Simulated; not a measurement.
**Structures of BaZr₃: which is lowest?**

Plane-wave DFT with scalar-relativistic PAW potentials, cutoff 420 eV, Γ-centred meshes chosen by cell and gap, Gaussian smearing with energies taken to zero width. Every cell was relaxed (cell and atoms) in a run of its own, within the symmetry of its start. Functional: PBE.

Relaxed structures (starts from databases or built by putting these elements on another compound's sites):
A. Pm-3m, 4 atoms in the computed cell, a = 4.738 Å; sites (symmetry × multiplicity) Ba m-3m × 1, Zr 4/mm.m × 3; start: built
B. Pm-3n, 8 atoms in the computed cell, a = 5.880 Å; sites (symmetry × multiplicity) Ba m-3. × 2, Zr -4m.2 × 6; start: built
C. P6_3/mmc, 8 atoms in the computed cell, a = 6.928 Å, c = 5.428 Å; sites (symmetry × multiplicity) Ba -6m2 × 2, Zr mm2 × 6; start: built

Question: Rank them by energy. Could pressure change the order?

Answer:
```tsv
structure	group	E − E(lowest) (meV/atom)	V (Å³/atom)	gap on mesh (eV)
C	P6_3/mmc	0.0	28.20	0.00
A	Pm-3m	65	26.59	0.00
B	Pm-3n	82	25.42	0.00
```

C is lowest, 65 meV/atom under A. B is denser by 2.78 Å³/atom, so pressure favours it: ΔE/ΔV, with ΔE in eV and 1 eV/Å³ = 160.2 GPa, gives about 4.7 GPa for equal enthalpy if both cells were rigid, a rough figure since the two compress differently. Other structures may lie lower than all of these, and vibrations aren't counted.

Spin-orbit coupling is left out, which matters for the bands of heavy elements.

Cost: 3 timed runs behind this (PBE cell relaxation; inputs of 4 to 8 atoms) took 9.7 to 70 s of wall time each, on one thread of Intel Xeon Platinum 8581C (Emerald Rapids). Launch command: `dft run input.yaml --threads 1 --pin off --max-ram 2560MiB --backend cpu --events-out ev --progress --plain --runs-dir out`. The hosts were shared, so the times are rough. The program was a development build.
